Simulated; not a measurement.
# ZrBr₃: from a trial structure to a relaxed crystal

Computed with DFT PBE, scalar-relativistic, plane waves, PAW.

The start puts ZrBr₃ on the AlF3 structure type (R-3c, No. 167), with Zr in place of Al, Br in place of F, at a guessed volume.

The final relaxation ran on this input, with the default PAW datasets:

```yaml
crystal:
  lattice:
    - [3.6025099713, 2.0799101016, 6.0626057804]
    - [-3.6025099713, 2.0799101016, 6.0626057804]
    - [0.0, -4.1598202033, 6.0626057804]
  atoms:
    - { symbol: Zr, position: [0.5, 0.5, 0.5] }
    - { symbol: Zr, position: [0.0, 0.0, 0.0] }
    - { symbol: Br, position: [0.1775, 0.3225, 0.75] }
    - { symbol: Br, position: [0.75, 0.1775, 0.3225] }
    - { symbol: Br, position: [0.3225, 0.75, 0.1775] }
    - { symbol: Br, position: [0.8225, 0.6775, 0.25] }
    - { symbol: Br, position: [0.25, 0.8225, 0.6775] }
    - { symbol: Br, position: [0.6775, 0.25, 0.8225] }
basis:
  ecutwfc: 420
kpoints:
  mp_grid: { grid: [6, 6, 6] }
hamiltonian:
  xc: pbe
scf:
  occupations: { method: gaussian, width: 0.1 }
output:
  forces: true
  stress: true
  eigenvalues: true
  write_density: true
  write_potential: true
  elf: true
  volumetric_format: npy
relax:
  adjacent_minimum: "off"
  f_tol: 0.01
  max_steps: 80
  cell: { stress_tol: 0.05 }
```

Launched as:

```bash
dft run input.yaml --threads 1 --pin off --max-ram 2560MiB --backend cpu --events-out ev --progress --plain --runs-dir out
```

The run took 4.4 min on 1 thread of Arm Neoverse V1, on a shared host, peak memory 0.64 GiB.

The program printed at the end:

```
SCF converged after 5 iterations
Free energy (F): -25076.491387 eV
Harris-Foulkes:  -25076.491387 eV  (|F-HF|=3.64e-12)
Internal energy: -25076.443512 eV  (E = F + TS)
E sigma→0 (E₀):  -25076.467450 eV
Entropy (-TS):   -0.047875 eV (-5.984 meV/atom)
Fermi energy:    5.766143 eV
--- Per-component energies (eV) ---
  E_band       = -528.107015
  E_kinetic    = 1463.197114
  E_local      = -3773.336078  (includes V_loc(G=0)·N_el)
  E_nonlocal   = 581.465067
  E_hartree    = 1215.339212
  E_xc         = -1908.104657
  E_vxc        = -1000.282921  (∫ρ·V_xc dr)
  E_paw        = -19387.705228  (= ΣΔE_a)
  E_vpaw       = -229.828408  (= ΣTr[D̂ρ^β])
  E_aug_tail   = 0.000050  (compensation charges beyond the density's cutoff)
  E_ewald      = -3267.298990
  E_smearing   = -0.047875  (= −TS)
  E_closure    =  0.000000  (closes the sum)
  Σ components = -25076.491387   (vs F -25076.491387, Δ=0.00e0)
--- Forces (eV/Å), atoms counted from 1 ---
  atom   1  Zr     0.00000000     0.00000000     0.00000000
  atom   2  Zr     0.00000000     0.00000000     0.00000000
  atom   3  Br     0.00135390     0.00000000     0.00000000
  atom   4  Br    -0.00067695     0.00117251     0.00000000
  atom   5  Br    -0.00067695    -0.00117251     0.00000000
  atom   6  Br    -0.00135390     0.00000000     0.00000000
  atom   7  Br     0.00067695    -0.00117251     0.00000000
  atom   8  Br     0.00067695     0.00117251     0.00000000
  max |Σ_I F_I| component: 9.25e-18 eV/Å
--- Stress (GPa, compression-positive) ---
       -0.008271       0.000000       0.000000
        0.000000      -0.008271       0.000000
        0.000000       0.000000       0.008892
  P = ⅓ Tr σ = -0.0026 GPa (-0.026 kbar)
--- Relaxed structure (8 steps of the walk, 8 accepted, 1 SCFs on fresh bases) ---
  F+E_penalty+E_count = -25076.49138724 eV   max|allowed force component| = 1.354e-3 eV/Å   (the final SCF, on the basis selected at the relaxed cell)
  cell:  # Å, volume = 258.2154 Å³
    - [3.481270, 2.009912, 6.150580]
    - [-3.481270, 2.009912, 6.150580]
    - [0.000000, -4.019824, 6.150580]
  atoms:
    - { symbol: Zr, position: [0.500000, 0.500000, 0.5] }
    - { symbol: Zr, position: [0.000000, 0.000000, 0.000000] }
    - { symbol: Br, position: [0.118472, 0.381528, 0.75] }
    - { symbol: Br, position: [0.750000, 0.118472, 0.381528] }
    - { symbol: Br, position: [0.381528, 0.75, 0.118472] }
    - { symbol: Br, position: [0.881528, 0.618472, 0.250000] }
    - { symbol: Br, position: [0.250000, 0.881528, 0.618472] }
    - { symbol: Br, position: [0.618472, 0.250000, 0.881528] }
```

Absolute energies hang on the potentials; compare differences alone.

The result has space group R-3c (No. 167). Zr is coordinated by 6 Br at 2.69 Å; around Br lie 2 Zr at 2.69 Å.

Against the elements it lies at -1.21 eV/atom. Formation energies are uncorrected and refer to the elements' standard structures at the same level.

The k mesh leaves about 4 meV/atom of noise in metals.

A structure relaxed within its symmetry needn't be a true minimum.